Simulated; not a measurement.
**CdMoO4 (I4_1/a): projected density of states in Python**

Wanted for CdMoO4 (I4_1/a): a projected density of states.

Computed with an electronic-structure code through its Python package. Level of theory: DFT PBEsol, plane waves, PAW.

## Step 1: Starting point

It takes space group I4_1/a (No. 88, tetragonal). Conventional cell: a = 5.156 Å, b = 5.156 Å, c = 11.196 Å, α = 90.00°, β = 90.00°, γ = 90.00°. Cd (site symmetry -4) is surrounded by 8 O at 2.40 to 2.44 Å. Mo (site symmetry -4) is surrounded by 4 O at 1.75 Å. O (site symmetry 1) is surrounded by 1 Mo at 1.75 Å and 2 Cd at 2.40 to 2.44 Å.

Input file POSCAR:

```text
CdMoO4
1.0
  -2.57800000    2.57800000    5.59800000
   2.57800000   -2.57800000    5.59800000
   2.57800000    2.57800000   -5.59800000
Cd Mo O
2 2 8
Direct
   0.75000000    0.25000000    0.50000000
   0.00000000    0.00000000    0.00000000
   0.25000000    0.75000000    0.50000000
   0.50000000    0.50000000    0.00000000
   0.00810000    0.90710000    0.58100000
   0.65710000    0.57610000    0.39900000
   0.32610000    0.42710000    0.41900000
   0.17710000    0.25810000    0.60100000
   0.74190000    0.34290000    0.91900000
   0.09290000    0.67390000    0.10100000
   0.42390000    0.82290000    0.08100000
   0.57290000    0.99190000    0.89900000
```

## Step 2: Script

File cdmoo4_pdos.py:

```python
# -*- coding: utf-8 -*-
"""Which atoms and shells make the states of CdMoO4."""

from dataclasses import dataclass

import dft as az
from ase.io import read
import matplotlib.pyplot as plt
import numpy as np


@dataclass
class RunConfig:
    smearing: str = "fixed"
    kgrid: tuple[int, ...] = (6, 6, 6)
    functional: str = "pbesol"
    n_empty: int = 30


cfg = RunConfig()

atoms = read("POSCAR", format="vasp")
xtal = az.Crystal.from_ase(atoms)

calc = (
    xtal.calculation()
    .occupations(cfg.smearing)
    .kpoints(*cfg.kgrid)
    .functional(cfg.functional)
    .scf(extra_bands=cfg.n_empty)
    .density_of_states(projected=True, method="smearing", broadening_width=0.15, energy_step=0.1)
)
planned = calc.session().plan(threads=1)
facts = planned.describe()
print("plan:", facts["n_bands"], "bands,", len(facts["kpoints_frac"]), "k-points, plane waves", facts["n_pw_range"], "grid", facts["fft_dense"])
outcome = planned.execute()
r = outcome.report

dos = outcome.density_of_states()
energy = np.asarray(dos.energies_ev) - dos.fermi_ev
curves = {}
for site in outcome.projected_density_of_states().sites:
    for shell in site.shells:
        weight = sum(np.sum(curve.g_bin_mean_per_ev, axis=0) for curve in shell.curves)
        name = f"{site.species} {shell.label}"
        curves[name] = curves.get(name, 0) + weight

window = (energy > -8) & (energy < 6)
fig, ax = plt.subplots(figsize=(5.5, 3.5))
for name, g in curves.items():
    if g[window].max() > 0.05:
        ax.plot(energy[window], g[window], label=name, lw=1)
        print(f"{name:8s} peak {g[window].max():7.3f} states/eV at {energy[window][g[window].argmax()]:6.2f} eV")
ax.set(xlabel="E - E_F (eV)", ylabel="states/eV")
ax.legend(fontsize=7)
fig.tight_layout()
fig.savefig("pdos.png", dpi=100)
```

## Step 3: The calls as engine input

The engine receives this input:

```yaml
crystal:
  lattice:
    - [-2.578, 2.578, 5.598]
    - [2.578, -2.578, 5.598]
    - [2.578, 2.578, -5.598]
  atoms:
    - { symbol: Cd, position: [0.7500000000000001, 0.24999999999999994, 0.5] }
    - { symbol: Cd, position: [0.0, 0.0, 0.0] }
    - { symbol: Mo, position: [0.25, 0.75, 0.5] }
    - { symbol: Mo, position: [0.5, 0.5, 0.0] }
    - { symbol: O, position: [0.00809999999999993, 0.9071, 0.581] }
    - { symbol: O, position: [0.6571, 0.5761, 0.399] }
    - { symbol: O, position: [0.3261, 0.4271, 0.419] }
    - { symbol: O, position: [0.17710000000000004, 0.2581, 0.601] }
    - { symbol: O, position: [0.7418999999999999, 0.3428999999999999, 0.919] }
    - { symbol: O, position: [0.09289999999999997, 0.6739, 0.101] }
    - { symbol: O, position: [0.42389999999999994, 0.8229, 0.08099999999999999] }
    - { symbol: O, position: [0.5729, 0.9919, 0.899] }
kpoints:
  mp_grid:
    grid: [6, 6, 6]
hamiltonian:
  xc: pbesol
scf:
  n_extra_bands: 30
  occupations:
    method: fixed
output:
  dos:
    de: 0.1
    method:
      smearing:
        sigma: 0.15
    projected: true
```

## Step 4: Running it

The run is started by

```bash
$ python cdmoo4_pdos.py
```

Log:

```text
DeckWarning: basis.ecutwfc = 420 eV, auto-derived from the records' recommended cutoffs: set by Cd (normal level)
plan: 88 bands, 36 k-points, plane waves [2891, 2951] grid [45, 45, 45]
Cd 5S    peak   0.710 states/eV at  -5.01 eV
Cd 4D    peak  26.138 states/eV at  -5.91 eV
Mo 4S    peak   0.060 states/eV at  -2.31 eV
Mo 5S    peak   0.153 states/eV at   4.19 eV
Mo 4P    peak   0.127 states/eV at  -1.61 eV
Mo 4D    peak   5.820 states/eV at   4.29 eV
O 2S     peak   0.479 states/eV at   5.99 eV
O 2P     peak  13.486 states/eV at  -0.41 eV
```

(Warnings from the package without file and line.)

Wall time 30 s (1 thread of Arm Neoverse V1, shared host); peak memory 0.76 GiB.

## Step 5: The run's own record

The report of the run holds:

| item | value |
| --- | --- |
| SCF cycles in all | 8 |
| k-points solved | 36 |
| plane waves | 2899 |
| bands | 88 |
| valence electrons | 116 |
| free energy (eV) | -30650.26259 |
| Fermi level (eV) | 8.694 |
| lowest empty less highest filled level on the mesh, by band count (eV) | 2.465 |

## Step 6: The density of states that the run wrote

From dos.tsv among the run's results, states per cell in windows of 2 eV from the Fermi level (on a coarse mesh the curve is spiky, and it ends where the bands solved end):

```
from  to  states
 -10  -8    0.00
  -8  -6   12.16
  -6  -4   17.51
  -4  -2   17.36
  -2   0   20.78
   0   2    0.19
   2   4    3.61
   4   6    9.34
   6   8   11.04
```

## Step 7: What came out

| quantity | value |
| --- | --- |
| free energy | -30650.2626 eV (-2554.1885 eV/atom) |
| gap on the mesh | 2.46 eV |

On the mesh the gap is 2.46 eV; the true edges may lie between its points. Gaps at this rung are as a rule too small against experiment. Reading the output:
- No spin polarisation was allowed.
- Peaks are the largest values inside the energy window taken; deeper bands lie outside it.
- The crystal has a gap of about 2.46 eV on the mesh; any density of states at or just above the Fermi level is the tail of the broadening.
- Curves are summed over the cell's atoms. Only shells that the potentials hold have channels, so projections don't add up to the total, least of all where a shell is missing (p of most metals); heights and places of peaks move with the mesh.
- The density of states is complete only as far up as bands were computed.
